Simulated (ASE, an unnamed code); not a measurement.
# Random fcc (V, Cr, Ni, Fe, Pd) solid solution (108 atoms): geometry optimisation, part 2 of 2

Aim: bring random fcc (V, Cr, Ni, Fe, Pd) solid solution (108 atoms) to a nearby minimum of the energy and see what moves.

unnamed code; Kohn-Sham DFT, PBE, PAW (set soft_2), plane waves.

The cell: 22 Fe, 22 Pd, 22 Cr, 22 Ni and 20 V. The host structure and its lattice constant were typed by rule, without a check against the phase diagram.

So far. Step 2 (Relaxation): The relaxation changed the energy by -39.0 meV/atom, and atoms moved by 0.16 Å r.m.s., 0.42 Å at most.

In doubt: a lower electronic state may exist (step 2), so energies may not be the lowest and differences between runs may mislead.

## (3) Local order after relaxation

Density 8.53 g/cm³, 12.66 Å³ an atom.

Pair distribution functions g(r), in bins of 0.2 Å:

| r (Å) | total | Cr-Cr | Cr-Fe | Cr-Ni | Cr-Pd | Cr-V | Fe-Fe |
| --- | --- | --- | --- | --- | --- | --- | --- |
| 2.30 | 0.14 | 1.23 | 0.40 | 0.00 | 0.00 | 0.00 | 0.00 |
| 2.50 | 3.68 | 4.28 | 4.60 | 5.80 | 2.06 | 4.33 | 5.27 |
| 2.70 | 4.75 | 2.83 | 4.24 | 3.00 | 6.02 | 3.57 | 1.60 |
| 2.90 | 0.25 | 0.26 | 0.13 | 0.14 | 0.69 | 0.74 | 0.28 |
| 3.10 | 0.04 | 0.25 | 0.00 | 0.00 | 0.00 | 0.13 | 0.00 |
| 3.30 | 0.04 | 0.00 | 0.00 | 0.00 | 0.10 | 0.22 | 0.00 |
| 3.50 | 0.47 | 0.55 | 0.37 | 0.46 | 0.36 | 0.81 | 0.18 |
| 3.70 | 1.22 | 1.48 | 0.82 | 1.25 | 1.29 | 0.46 | 1.80 |
| 3.90 | 0.42 | 0.61 | 0.37 | 0.52 | 0.45 | 0.49 | 0.15 |
| 4.10 | 0.10 | 0.27 | 0.00 | 0.07 | 0.20 | 0.29 | 0.00 |
| 4.30 | 0.73 | 0.60 | 0.89 | 0.95 | 0.71 | 1.27 | 0.47 |
| 4.50 | 3.47 | 1.56 | 3.44 | 4.04 | 3.60 | 2.91 | 4.42 |
| 4.70 | 1.54 | 1.74 | 1.44 | 1.35 | 2.21 | 1.37 | 1.45 |
| 4.90 | 0.15 | 0.29 | 0.28 | 0.14 | 0.09 | 0.31 | 0.00 |
| 5.10 | 0.86 | 0.78 | 1.24 | 0.94 | 1.03 | 0.47 | 0.69 |
| 5.30 | 1.12 | 0.81 | 0.89 | 1.04 | 1.29 | 0.83 | 1.13 |
| 5.50 | 0.33 | 0.74 | 0.37 | 0.33 | 0.41 | 0.82 | 0.00 |
| 5.70 | 1.12 | 1.23 | 1.13 | 0.93 | 1.24 | 1.05 | 0.89 |
| 5.90 | 1.78 | 1.88 | 1.81 | 1.92 | 1.36 | 1.18 | 2.21 |
| 6.10 | 0.45 | 0.61 | 0.52 | 0.42 | 0.58 | 0.50 | 0.18 |
| 6.30 | 0.48 | 0.22 | 0.62 | 0.45 | 0.48 | 0.59 | 0.45 |
| 6.50 | 0.52 | 0.27 | 0.43 | 0.54 | 0.48 | 0.68 | 0.54 |
| 6.70 | 0.90 | 1.29 | 1.06 | 1.07 | 0.79 | 1.29 | 0.79 |
| 6.90 | 2.82 | 2.04 | 2.91 | 2.62 | 2.24 | 2.55 | 3.30 |
| 7.10 | 1.29 | 1.57 | 1.27 | 1.26 | 1.42 | 1.75 | 0.86 |
| 7.30 | 0.33 | 0.34 | 0.27 | 0.34 | 0.44 | 0.35 | 0.29 |
| 7.50 | 0.31 | 0.56 | 0.22 | 0.36 | 0.32 | 0.33 | 0.32 |
| 7.70 | 1.05 | 1.29 | 0.88 | 1.15 | 1.04 | 1.02 | 1.16 |

Neighbours by pair of elements; one cutoff, the widest of the pairs' first minima of g(r), serves all pairs of this metal (cutoffs were set anew for this text, so counts can differ from the run's own analysis):

| pair A-B | cutoff (Å) | bonds | mean length (Å) | spread (Å) | shortest (Å) | B about A | A about B |
| --- | --- | --- | --- | --- | --- | --- | --- |
| Cr-Cr | 3.18 | 26 | 2.58 | 0.158 | 2.32 | 2.36 | 2.36 |
| Cr-Fe | 3.18 | 56 | 2.60 | 0.106 | 2.39 | 2.54 | 2.54 |
| Cr-Ni | 3.18 | 53 | 2.59 | 0.089 | 2.45 | 2.41 | 2.41 |
| Cr-Pd | 3.18 | 55 | 2.66 | 0.081 | 2.52 | 2.5 | 2.5 |
| Cr-V | 3.18 | 49 | 2.64 | 0.15 | 2.4 | 2.23 | 2.45 |
| Fe-Fe | 3.18 | 21 | 2.57 | 0.081 | 2.47 | 1.91 | 1.91 |
| Fe-Ni | 3.18 | 58 | 2.58 | 0.067 | 2.46 | 2.64 | 2.64 |
| Fe-Pd | 3.18 | 56 | 2.66 | 0.06 | 2.55 | 2.54 | 2.54 |
| Fe-V | 3.18 | 52 | 2.59 | 0.132 | 2.33 | 2.36 | 2.6 |
| Ni-Ni | 3.18 | 26 | 2.59 | 0.066 | 2.46 | 2.36 | 2.36 |
| Ni-Pd | 3.18 | 57 | 2.64 | 0.051 | 2.54 | 2.59 | 2.59 |
| Ni-V | 3.18 | 44 | 2.60 | 0.089 | 2.45 | 2 | 2.2 |
| Pd-Pd | 3.18 | 23 | 2.69 | 0.041 | 2.62 | 2.09 | 2.09 |
| Pd-V | 3.18 | 50 | 2.65 | 0.064 | 2.55 | 2.27 | 2.5 |
| V-V | 3.18 | 24 | 2.73 | 0.15 | 2.50 | 2.4 | 2.4 |

How many atoms have how many bonded neighbours:

| element | mean | 12 | 13 |
| --- | --- | --- | --- |
| Cr | 12.0 | 21 | 1 |
| Fe | 12 | 22 | 0 |
| Ni | 12 | 22 | 0 |
| Pd | 12 | 22 | 0 |
| V | 12.2 | 17 | 3 |

Bond length by coordination (bonds to H left out):

| element | coordination | atoms | mean bond length (Å) |
| --- | --- | --- | --- |
| Cr | 12 | 21 | 2.61 |
| Cr | 13 | 1 | 2.69 |
| V | 12 | 17 | 2.64 |
| V | 13 | 3 | 2.67 |

Among the first-shell peaks of g(r) are those at about 2.55 Å (Cr-Cr), 2.61 Å (Cr-Fe), 2.56 Å (Cr-Ni), 2.64 Å (Cr-Pd), 2.54 Å (Cr-V) and 2.56 Å (Fe-Fe). By these cutoffs 95 % of Cr atoms have 12, all Fe atoms have 12, all Ni atoms have 12 and all Pd atoms have 12 bonded neighbours.

## (4) Single point at the relaxed geometry

The electronic structure is read at the final geometry, in a run of its own.

input.yaml reads:

```yaml
crystal:
  lattice:
    - [11.1, 0.0, 0.0]
    - [0.0, 11.1, 0.0]
    - [0.0, 0.0, 11.1]
  atoms:
    - { symbol: Fe, position: [0.00441, 0.9926, 0.00553], spin: 2.3 }
    - { symbol: Pd, position: [0.99294, 0.1697, 0.17248] }
    - { symbol: Cr, position: [0.15776, 0.99667, 0.16835], spin: 1.0 }
    - { symbol: Ni, position: [0.16066, 0.17249, 0.00382], spin: 0.7 }
    - { symbol: V, position: [0.00931, 0.99244, 0.33422] }
    - { symbol: V, position: [0.00038, 0.17474, 0.49699] }
    - { symbol: Ni, position: [0.16631, 0.9988, 0.49528], spin: 0.7 }
    - { symbol: Cr, position: [0.15404, 0.17398, 0.33224], spin: 1.0 }
    - { symbol: Fe, position: [0.00881, 0.00111, 0.6635], spin: 2.3 }
    - { symbol: V, position: [0.01025, 0.17666, 0.83753] }
    - { symbol: Pd, position: [0.16871, 0.00128, 0.83454] }
    - { symbol: V, position: [0.16933, 0.16381, 0.65952] }
    - { symbol: Ni, position: [0.00188, 0.34588, 0.00022], spin: 0.7 }
    - { symbol: Ni, position: [0.99555, 0.50731, 0.16708], spin: 0.7 }
    - { symbol: Pd, position: [0.16048, 0.34451, 0.17497] }
    - { symbol: Fe, position: [0.16052, 0.50224, 0.99628], spin: 2.3 }
    - { symbol: Ni, position: [0.99017, 0.34227, 0.33667], spin: 0.7 }
    - { symbol: Fe, position: [0.99707, 0.50745, 0.49303], spin: 2.3 }
    - { symbol: Pd, position: [0.16632, 0.34396, 0.49206] }
    - { symbol: Ni, position: [0.1674, 0.51167, 0.33324], spin: 0.7 }
    - { symbol: V, position: [0.00907, 0.36364, 0.66715] }
    - { symbol: Fe, position: [0.00245, 0.5049, 0.83475], spin: 2.3 }
    - { symbol: Fe, position: [0.16005, 0.33804, 0.8338], spin: 2.3 }
    - { symbol: Cr, position: [0.17187, 0.50596, 0.66739], spin: 1.0 }
    - { symbol: V, position: [0.00581, 0.65542, 0.98662] }
    - { symbol: Cr, position: [0.00874, 0.82237, 0.16496], spin: 1.0 }
    - { symbol: Cr, position: [0.16598, 0.66488, 0.17441], spin: 1.0 }
    - { symbol: Fe, position: [0.16316, 0.8306, 0.00898], spin: 2.3 }
    - { symbol: Ni, position: [0.00062, 0.65896, 0.32875], spin: 0.7 }
    - { symbol: Pd, position: [0.00805, 0.82138, 0.50635] }
    - { symbol: Ni, position: [0.16956, 0.65886, 0.49938], spin: 0.7 }
    - { symbol: Ni, position: [0.16597, 0.82627, 0.33112], spin: 0.7 }
    - { symbol: V, position: [0.00546, 0.64517, 0.67794] }
    - { symbol: Pd, position: [0.00404, 0.82604, 0.82582] }
    - { symbol: Cr, position: [0.18201, 0.66377, 0.83105], spin: 1.0 }
    - { symbol: Cr, position: [0.17756, 0.8364, 0.66397], spin: 1.0 }
    - { symbol: Pd, position: [0.33133, 0.0105, 0.00561] }
    - { symbol: Cr, position: [0.31493, 0.16193, 0.1994], spin: 1.0 }
    - { symbol: Pd, position: [0.49926, 0.99776, 0.17187] }
    - { symbol: V, position: [0.50198, 0.17638, 0.01176] }
    - { symbol: Cr, position: [0.31865, 0.99299, 0.3245], spin: 1.0 }
    - { symbol: V, position: [0.32566, 0.15845, 0.47578] }
    - { symbol: V, position: [0.50022, 0.00608, 0.51106] }
    - { symbol: V, position: [0.5073, 0.17277, 0.3259] }
    - { symbol: Fe, position: [0.33258, 0.00799, 0.65997], spin: 2.3 }
    - { symbol: Cr, position: [0.31775, 0.18176, 0.8312], spin: 1.0 }
    - { symbol: V, position: [0.47709, 0.02135, 0.81124] }
    - { symbol: Fe, position: [0.49268, 0.18263, 0.65682], spin: 2.3 }
    - { symbol: Pd, position: [0.33262, 0.3329, 0.00955] }
    - { symbol: Ni, position: [0.33695, 0.50256, 0.17545], spin: 0.7 }
    - { symbol: Cr, position: [0.50586, 0.35231, 0.17644], spin: 1.0 }
    - { symbol: Fe, position: [0.50275, 0.49134, 0.0014], spin: 2.3 }
    - { symbol: Ni, position: [0.33718, 0.34002, 0.33145], spin: 0.7 }
    - { symbol: Fe, position: [0.33648, 0.50357, 0.49352], spin: 2.3 }
    - { symbol: V, position: [0.49895, 0.32769, 0.48899] }
    - { symbol: Fe, position: [0.4972, 0.50162, 0.33228], spin: 2.3 }
    - { symbol: V, position: [0.32383, 0.3339, 0.66392] }
    - { symbol: Ni, position: [0.33109, 0.4893, 0.83283], spin: 0.7 }
    - { symbol: Cr, position: [0.49789, 0.3171, 0.84263], spin: 1.0 }
    - { symbol: V, position: [0.50215, 0.47503, 0.67157] }
    - { symbol: Pd, position: [0.33097, 0.65778, 0.00478] }
    - { symbol: Cr, position: [0.32468, 0.82919, 0.16762], spin: 1.0 }
    - { symbol: Fe, position: [0.5026, 0.66168, 0.16952], spin: 2.3 }
    - { symbol: Pd, position: [0.50518, 0.83495, 0.99096] }
    - { symbol: Cr, position: [0.34336, 0.65914, 0.33804], spin: 1.0 }
    - { symbol: Pd, position: [0.33537, 0.83359, 0.49697] }
    - { symbol: Ni, position: [0.50074, 0.66336, 0.50435], spin: 0.7 }
    - { symbol: Ni, position: [0.50299, 0.82115, 0.33445], spin: 0.7 }
    - { symbol: V, position: [0.33173, 0.65492, 0.65776] }
    - { symbol: V, position: [0.32514, 0.82604, 0.83076] }
    - { symbol: Pd, position: [0.49937, 0.65752, 0.82671] }
    - { symbol: Ni, position: [0.49492, 0.83284, 0.66941], spin: 0.7 }
    - { symbol: Cr, position: [0.66359, 0.00969, 0.97437], spin: 1.0 }
    - { symbol: Pd, position: [0.67804, 0.17046, 0.16977] }
    - { symbol: Fe, position: [0.84289, 0.99188, 0.16718], spin: 2.3 }
    - { symbol: Pd, position: [0.83728, 0.16238, 0.99018] }
    - { symbol: Pd, position: [0.66579, 0.99586, 0.34344] }
    - { symbol: Ni, position: [0.66913, 0.17889, 0.50225], spin: 0.7 }
    [... 24 atom lines left out ...]
    - { symbol: Fe, position: [0.83641, 0.66118, 0.50386], spin: 2.3 }
    - { symbol: Pd, position: [0.83614, 0.82154, 0.33154] }
    - { symbol: Fe, position: [0.66846, 0.66283, 0.66914], spin: 2.3 }
    - { symbol: V, position: [0.67018, 0.82197, 0.81923] }
    - { symbol: Ni, position: [0.82901, 0.6569, 0.83153], spin: 0.7 }
    - { symbol: Ni, position: [0.8315, 0.8226, 0.66901], spin: 0.7 }
magnetization:
  spin_polarized: true
kpoints:
  mp_grid: { grid: [2, 2, 2] }
hamiltonian:
  xc: pbe
scf:
  occupations: { method: fermi_dirac, width: 0.1 }
output:
  forces: true
  stress: true
  populations: intrinsic
  dos:
    method: { smearing: { sigma: 0.1 } }
    de: 0.1
    projected: { site_lists: { Cr: [Cr], Fe: [Fe], Ni: [Ni], Pd: [Pd], V: [V] } }
  eigenvalues: true
  write_density: true
  write_potential: true
  volumetric_format: npy
```

The run is started by

```sh
$ dft run input.yaml --threads 32 --pin off --max-ram 143360MiB --backend cuda --events-out ev --progress --plain --runs-dir out
```

Output:

```text
[...]
GPU FFT provider: cuFFT
GPU libraries: cuBLAS 13.8.1, cuFFT 12.4.0, cuSOLVER 12.3.2
[...]
Crystal: 108 atoms, lattice volume = 1367.631 Å³
Basis set: ecut = 420 eV, 26865 PW (Γ), exchange–correlation on 150×150×150 points (8 copies of the dense FFT grid, shifted against one another)
Bands: 1080, of which v1, the nominal top of the filled ones, is band 856 counted from 1 (855 counted from 0)
Symmetry: 1 space group operations
[...]
k-points: 8
[...]
Starting moments: Σ|m| = 88 μB on 66 of 108 sites
[...]
GPU buffer pool allocated for 421875 grid points (all kernels)
[...]
SCF iter   1: F=—  HF=-513427.762114 eV  |F-HF|=—  |Δ(HF+E_count)|=         —  Δρ=3.01e-1 (↑2.39e-1 ↓3.01e-1)  dr2=9.12e3  dr2_m=9.92e1  M=24.737 μB ∫|m|=28.323 μB  β_m=0.30  ethr=3.10e-3  ⟨swp⟩=3.9  Hψ=48087  notcnv=0  defer=1
[...]
SCF iter  77: F=-513004.167028 eV  HF=-513004.167028 eV  |F-HF|=2.25e-8  |Δ(HF+E_count)|=  1.75e-10  Δρ=3.97e-7 (↑3.09e-7 ↓3.97e-7)  dr2=2.28e-8  dr2_m=1.44e-10  M=33.511 μB ∫|m|=92.540 μB  ethr=1.36e-12  ⟨swp⟩=4.0  Hψ=76411  notcnv=0
SCF 1 converged in 77 iterations: F = -513004.167028 eV  dr2 = 2.28e-8
[...]
some or all of what a close reads of its open shells is tried by no SCF: some or all of their fillings by name were not asked, since the model of its bands would take too long in so large a cell. Whether a lower state lies along it is not known (a run that goes on reads the state that it goes on from)
SCF converged after 77 iterations
Stability not told: the SCF's own minimisation came to no verdict on its close, and a probe of this close did not settle it; the lowest value that the minimisation read is 4.3e-1 (residual 4.7e-1): no lower mode is shown, and none is ruled out
Magnetization: 33.5106 μB (872.7553 up, 839.2447 down)
Absolute magnetization: 92.7594 μB (∫|ρ↑−ρ↓|, with the PAW one-centre terms)
[...]
Per-site moments (μB) at R_I (Å): [(2.301601, 1.024281), (0.106981, 1.039031), (0.076663, 1.019409), (0.080304, 1.026834), (-0.346011, 1.019409), [...]
Free energy (F): -513004.167028 eV
[...]
Internal energy: -513000.011260 eV  (E = F + TS)
E sigma→0 (E₀):  -513002.089144 eV
Entropy (-TS):   -4.155768 eV (-38.479 meV/atom)
Fermi energy:    18.394695 eV
[...]
--- Forces (eV/Å), atoms counted from 1 ---
[... 108 lines of forces left out ...]
  max |Σ_I F_I| component: 2.84e-5 eV/Å
--- Stress (GPa, compression-positive) ---
       -0.083587      -0.141229       0.256898
       -0.141229      -1.036581       0.274287
        0.256898       0.274287       0.182973
  P = ⅓ Tr σ = -0.3124 GPa (-3.124 kbar)
--- Band table (eV; the first three rows and the last of 16) ---
--- intrinsic populations: 108 sites ---
  site symbol       q [e]    m [muB]
[... 108 lines, one an atom, left out ...]
  spilling = -0.000000 (of n_electrons = 1712.000000)
```

Elapsed: 3.5 min, on 1 × NVIDIA GB200 with 32 threads of Arm Neoverse V2, shared host; peak memory 36 GiB.

That memory is the host's; the program planned up to 62.2 GiB on the GPU.

The program notes that the stability of the SCF solution was not settled.

Numbers from this run:

```
free energy                             : -513004.1670 eV
free energy per atom                    : -4750.0386 eV/atom
SCF cycles                              : 77
pressure                                : -0.3124 GPa
r.m.s. force component                  : 0.00398 eV/Å
longest force                           : 0.01649 eV/Å
Fermi energy                            : 18.39 eV
levels partly filled by over 2 per cent : 795
total moment                            : 33.51 μB
absolute moment                         : 92.76 μB
```

Intrinsic-atomic-orbital charges by element and coordination:

| element | coordination | atoms | mean charge (e) | spread | least | most |
| --- | --- | --- | --- | --- | --- | --- |
| Cr | all | 22 | -0.127 | 0.0579 | -0.242 | -0.001 |
| Cr | 12 | 21 | -0.128 | 0.059 | -0.242 | -0.001 |
| Cr | 13 | 1 | -0.103 | - | -0.103 | -0.103 |
| Fe | all | 22 | 0.0987 | 0.0692 | -0.0297 | 0.257 |
| Ni | all | 22 | 0.107 | 0.0268 | 0.0665 | 0.173 |
| Pd | all | 22 | -0.200 | 0.0373 | -0.284 | -0.124 |
| V | all | 20 | 0.133 | 0.0344 | 0.0539 | 0.209 |
| V | 12 | 17 | 0.133 | 0.0363 | 0.0539 | 0.209 |
| V | 13 | 3 | 0.131 | 0.0204 | 0.102 | 0.148 |

Charge against the make-up of the first shell:

| Pd neighbours of Fe | atoms | mean charge (e) |
| --- | --- | --- |
| 1 | 7 | 0.033 |
| 2 | 5 | 0.079 |
| 3 | 4 | 0.108 |
| 4 | 4 | 0.167 |
| 5 | 1 | 0.189 |
| 6 | 1 | 0.257 |

Magnetic moments by element and coordination:

| element | coordination | atoms | mean moment (μB) | spread | least | most |
| --- | --- | --- | --- | --- | --- | --- |
| Cr | all | 22 | -0.216 | 1.37 | -2.36 | 2.38 |
| Cr | 12 | 21 | -0.178 | 1.39 | -2.36 | 2.38 |
| Cr | 13 | 1 | -1.01 | - | -1.01 | -1.01 |
| Fe | all | 22 | 1.99 | 0.404 | 1.10 | 2.65 |
| Ni | all | 22 | 0.178 | 0.0923 | 0.029 | 0.339 |
| Pd | all | 22 | 0.0489 | 0.0308 | 0.0015 | 0.107 |
| V | all | 20 | -0.383 | 0.282 | -0.797 | 0.378 |
| V | 12 | 17 | -0.403 | 0.299 | -0.797 | 0.378 |
| V | 13 | 3 | -0.268 | 0.102 | -0.360 | -0.125 |

Density of states as counts of states in windows of 1 eV (from the Fermi level), total and some projections:

| from (eV) | to (eV) | total up | total down | Fe d | Cr d |
| --- | --- | --- | --- | --- | --- |
| -14 | -9 | 0.0 | 0.0 | 0.0 | 0.0 |
| -9 | -8 | 0.1 | 0.1 | 0.0 | 0.0 |
| -8 | -7 | 2.9 | 2.9 | 0.0 | 0.0 |
| -7 | -6 | 6.8 | 6.8 | 0.1 | 0.2 |
| -6 | -5 | 25.2 | 21.6 | 2.3 | 2.4 |
| -5 | -4 | 66.7 | 62.6 | 11.3 | 8.9 |
| -4 | -3 | 71.1 | 57.1 | 24.0 | 14.9 |
| -3 | -2 | 94.0 | 76.8 | 38.7 | 21.8 |
| -2 | -1 | 104.4 | 97.4 | 42.8 | 31.0 |
| -1 | 0 | 69.0 | 81.1 | 32.0 | 34.5 |
| 0 | 1 | 54.9 | 73.4 | 29.7 | 33.9 |
| 1 | 2 | 65.7 | 78.3 | 26.4 | 45.4 |

Not all projections were asked for or kept, so they needn't add up to the total.

The levels nearest the highest filled one (over half full), pooled over k-points and spins:

| level less the highest filled one (eV) | occupation |
| --- | --- |
| -0.0064 | 0.519 |
| -0.0044 | 0.514 |
| -0.0033 | 0.511 |
| -0.0016 | 0.507 |
| -0.001 | 0.506 |
| 0 | 0.503 |
| 0.0016 | 0.499 |
| 0.0033 | 0.495 |
| 0.0037 | 0.494 |
| 0.0038 | 0.494 |
| 0.0048 | 0.491 |
| 0.0063 | 0.487 |

Mean intrinsic-atomic-orbital charges: Cr -0.13, Fe +0.10, Ni +0.11, Pd -0.20, V +0.13 e. Among metals such projection charges depend strongly on the orbitals used and are no measure of ionicity. The charge on Fe changes by +0.043 e for each Pd neighbour that takes the place of another kind, on average. The cell holds a total moment of 33.5 μB, from site moments of up to 2.6 μB that point both ways; no search proves this magnetic order the lowest.

The surroundings of V33, which has 13 bonded neighbours where the commonest count for V is 12, nearest first, numbered as they follow in the input and with coordinates relative to it.

| atom | x | y | z | distance (Å) | bonds | intrinsic-atomic-orbital charge (e) | moment (μB) |
| --- | --- | --- | --- | --- | --- | --- | --- |
| V33 | 0.00 | 0.00 | 0.00 | 0.00 | 13 | 0.15 | -0.32 |
| Fe22 | -0.03 | -1.56 | 1.74 | 2.34 | 12 | -0.03 | 1.10 |
| Cr24 | 1.85 | -1.55 | -0.12 | 2.41 | 12 | -0.24 | 0.46 |
| Fe18 | -0.09 | -1.53 | -2.05 | 2.56 | 12 | 0.05 | 2.00 |
| Cr96 | -2.04 | -1.57 | -0.15 | 2.58 | 12 | -0.15 | -1.53 |
| Pd34 | -0.02 | 2.01 | 1.64 | 2.59 | 12 | -0.22 | 0.06 |
| Ni107 | -1.96 | 0.13 | 1.70 | 2.60 | 12 | 0.10 | 0.09 |
| Cr35 | 1.96 | 0.21 | 1.70 | 2.60 | 12 | -0.16 | 0.06 |
| Ni31 | 1.82 | 0.15 | -1.98 | 2.70 | 12 | 0.12 | 0.10 |
| Fe103 | -1.88 | 0.18 | -1.93 | 2.70 | 12 | 0.14 | 2.40 |
| Pd30 | 0.03 | 1.96 | -1.90 | 2.73 | 12 | -0.28 | 0.06 |
| Ni108 | -1.93 | 1.97 | -0.10 | 2.76 | 12 | 0.10 | 0.34 |
| Cr36 | 1.91 | 2.12 | -0.16 | 2.86 | 12 | -0.13 | -1.34 |
| V21 | 0.04 | -3.12 | -0.12 | 3.13 | 13 | 0.14 | -0.36 |

## (5) Results

```yaml
energy_change_in_the_relaxation: -39.02 meV/atom
r_m_s_displacement: 0.157 Å
largest_displacement: 0.423 Å
free_energy_per_atom: -4750.0386 eV/atom
density: 8.528 g/cm³
pressure: -0.3124 GPa
r_m_s_force_component: 0.00398 eV/Å
wall_time_of_the_2_dft_runs: 8.9 min
```

What this shows: Relaxation lowers the energy by 39.0 meV/atom and moves atoms by 0.16 Å r.m.s. By the final cutoffs 0 of 648 bonded pairs parted and 2 joined. First to last step the energy falls by 4.214 eV; the largest move, 0.42 Å, is that of V47 and 1 other atom alike. Counting bonds as in the table, 95 % of Cr atoms have 12, all Fe atoms have 12, all Ni atoms have 12 and all Pd atoms have 12 bonded neighbours. 795 levels are partly filled, by over 2 % (on the run's k-points), as in a metal. The cell holds a total moment of 33.5 μB, from site moments of up to 2.6 μB that point both ways; no search proves this magnetic order the lowest.

Caveats: The run was spin polarised, started with 66 parallel moments, ending at 33.5 μB in the cell; that starting order needn't be the real material's, and it bears on forces, charges and levels.

[Long decimals in the printed logs are rounded to 6 places.]

[Logs are printed without paths, hosts, clocks, repeated set-up lines and the standing remarks that a program may print on its own settings, such as how far it seeks lower states.]

[Hosts, paths, dates, database ids (printed as entryN), source tags and the programs' standing remarks are cut or masked in the printed files.]

[A walk said to have stopped at its limit may instead have ended on an SCF cycle that didn't converge.]
